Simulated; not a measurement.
Polymorphs of Ca3TiN

These are results of DFT PBE, scalar-relativistic, plane waves, PAW, not measurements. Settings: cutoff 420 eV, Γ-centred meshes spaced at most about 0.3 Å⁻¹, and about 0.25 Å⁻¹ or finer for metals (2π included), Gaussian smearing. Spin is collinear in cells that carry moments; the others ran without spin or lost their moments.

The zero of energy is the elements' standard structures at the same level (N₂ as a molecule); no fitted shifts are applied.

Temperature and zero-point effects are left out. The comparison covers the computed candidates alone. The magnetic state reached may not be the lowest.

Invented guesses were relaxed alike, and ends that match in structure, energy and magnetic state were merged. ΔE counts from the first row. Coordination counts Ca or Ti atoms around N (for each partner element, those within 1.25 times its shortest distance or 1.15 times the sum of covalent radii, where it is the nearest in units of that sum or under 1.3; the shortest distance is added where it is long for a bond). The ends were matched against large subsets of the Crystallography Open Database and the Materials Project, so a missing match doesn't prove that a structure is unreported.

| # | reached from | type and space group | atoms | Å³/atom | coordination | ΔE (meV/atom) | gap on mesh (eV) | moments | in databases |
| --- | --- | --- | --- | --- | --- | --- | --- | --- | --- |
| 1 | Gd3TlC type (Pm-3m) | antiperovskite, Pm-3m (No. 221) | 5 | 24.9 | N 6 | 0 | 0.00 | parallel, 2.4 μB | no match |
| 2 | random cell | P6/mmm (No. 191) | 5 | 32.8 | N 2 | 274 | 0.00 | none | no match |
| 3 | MgNiH3 type (Pm-3m) | antiperovskite, Pm-3m (No. 221) | 5 | 41.4 | N 12 from 4.2 Å | 1646 | 0.00 | opposed, 2.3 μB | no match |

The lowest: Space group Pm-3m (No. 221), cubic, a = 4.993 Å. Ca has 2 N at 2.50 Å, 4 Ti at 3.53 Å and 8 Ca at 3.53 Å; Ti is surrounded by 12 Ca at 3.53 Å; N is surrounded by 6 Ca at 2.50 Å. Its energy over the elements is +0.03 eV/atom. A positive value: parting into the elements would lower its energy. An observed structure of this formula, if there is one, may be missing.

```cif
data_structure
_symmetry_space_group_name_H-M 'Pm-3m'
_symmetry_Int_Tables_number 221
_cell_length_a 4.9931
_cell_length_b 4.9931
_cell_length_c 4.9931
_cell_angle_alpha 90.000
_cell_angle_beta 90.000
_cell_angle_gamma 90.000
_cell_volume 124.49
loop_
_atom_site_label
_atom_site_type_symbol
_atom_site_symmetry_multiplicity
_atom_site_Wyckoff_symbol
_atom_site_fract_x
_atom_site_fract_y
_atom_site_fract_z
_atom_site_occupancy
Ca1 Ca 3 d 0.50000 0.00000 0.00000 1
Ti1 Ti 1 b 0.50000 0.50000 0.50000 1
N1 N 1 a 0.00000 0.00000 0.00000 1
```

The second: Space group P6/mmm (No. 191), hexagonal, a = 7.074 Å, c = 3.787 Å. Around Ca lie 4 Ca at 3.54 Å, 2 Ti at 3.54 Å, 2 Ca at 3.79 Å and 4 N at 4.01 Å; around Ti lie 2 N at 1.89 Å and 6 Ca at 3.54 Å; around N lie 2 Ti at 1.89 Å, 2 N at 3.79 Å and 12 Ca at 4.01 Å. Counting Ca or Ti atoms around N, the first has N 6 and the second has N 2. Cells relaxed within their symmetry can be saddle points.

```yaml
crystal:
  lattice:
    - [7.07400, 0.00000, 0.00000]
    - [-3.53700, 6.12627, 0.00000]
    - [0.00000, 0.00000, 3.78737]
  atoms:
    - { symbol: Ca, position: [0.50000, 0.00000, 0.50000] }
    - { symbol: Ca, position: [0.00000, 0.50000, 0.50000] }
    - { symbol: Ca, position: [0.50000, 0.50000, 0.50000] }
    - { symbol: Ti, position: [0.00000, 0.00000, 0.50000] }
    - { symbol: N, position: [0.00000, 0.00000, 0.00000] }
```

Some candidate types were left out of the draw beforehand, so a known form may be missing.
